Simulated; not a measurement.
**Structure search: one Zn7O candidate**

The calculation used DFT PBE, scalar-relativistic, plane waves, PAW. Cutoff 420 eV, Gaussian smearing, Γ-centred meshes. Cell and atoms relax first on a coarse mesh, the cell is then made exact in the group found at 0.06 to 0.08 Å, and last on a converged mesh; the steps can't lower the symmetry of their start. No spin polarisation.

A trial structure of Zn7O was built thus: random cell by space group and Wyckoff sites (P-31m, No. 162). The dimensions are guesses.

```cif
data_structure
_symmetry_space_group_name_H-M 'P-31m'
_symmetry_Int_Tables_number 162
_cell_length_a 5.1735
_cell_length_b 5.1735
_cell_length_c 5.3055
_cell_angle_alpha 90.000
_cell_angle_beta 90.000
_cell_angle_gamma 120.000
_cell_volume 122.98
loop_
_atom_site_label
_atom_site_type_symbol
_atom_site_symmetry_multiplicity
_atom_site_Wyckoff_symbol
_atom_site_fract_x
_atom_site_fract_y
_atom_site_fract_z
_atom_site_occupancy
Zn1 Zn 6 k 0.63371 0.00000 0.35656 1
Zn2 Zn 1 a 0.00000 0.00000 0.00000 1
O1 O 1 b 0.00000 0.00000 0.50000 1
```

The zero of energy is the elements' standard structures at the same level (O₂ as a molecule); no fitted shifts are applied.

Problem. Where does the relaxation end?

Solution. The symmetry stays P-31m (No. 162). The volume per atom grows by 9.3 %, from 15.4 to 16.8 Å³. The shortest distance goes from 2.04 Å (Zn–O) to 2.21 Å (Zn–O). The ratio c/a of the conventional cell changes by a factor of 1.59. Conventional cell: a = 4.562 Å, c = 7.459 Å. Zn on a site of symmetry m is surrounded by 1 O at 2.21 Å and 7 Zn at 2.60–2.70 Å; Zn on a site of symmetry -3m has 6 Zn at 2.67 Å; O is surrounded by 6 Zn at 2.21 Å.

```cif
data_structure
_symmetry_space_group_name_H-M 'P-31m'
_symmetry_Int_Tables_number 162
_cell_length_a 4.5619
_cell_length_b 4.5619
_cell_length_c 7.4588
_cell_angle_alpha 90.000
_cell_angle_beta 90.000
_cell_angle_gamma 120.000
_cell_volume 134.43
loop_
_atom_site_label
_atom_site_type_symbol
_atom_site_symmetry_multiplicity
_atom_site_Wyckoff_symbol
_atom_site_fract_x
_atom_site_fract_y
_atom_site_fract_z
_atom_site_occupancy
Zn1 Zn 6 k 0.65809 0.00000 0.29012 1
Zn2 Zn 1 a 0.00000 0.00000 0.00000 1
O1 O 1 b 0.00000 0.00000 0.50000 1
```

Problem. Give its energy and gap.

Solution. The formation energy is −0.09 eV/atom. The gap on the 12×12×4 mesh of the 8-atom cell is 0 eV (a metal).

The last run used Gaussian smearing of 0.10 eV. A structure relaxed within its symmetry needn't be a true minimum. Another cell of the same search, in P3m1, lies 148 meV/atom lower, so this cell isn't the stable form at this level.

Timing: 6 of the runs behind this (inputs of 8 atoms; 1 unconverged or failed) lasted 66 s to 8.2 min of wall time each (median 2.1 min), on one thread of AMD EPYC (Zen 3). Among them: PBE single point (2 runs), 66 to 78 s each; PBE cell relaxation (3 runs), 67 s to 8.2 min each. Launch command: `dft run input.yaml --threads 1 --pin off --max-ram 2560MiB --backend cpu --events-out ev --progress --plain --runs-dir out`. This isn't a like-for-like benchmark. The hosts were shared, and the program was a development build.
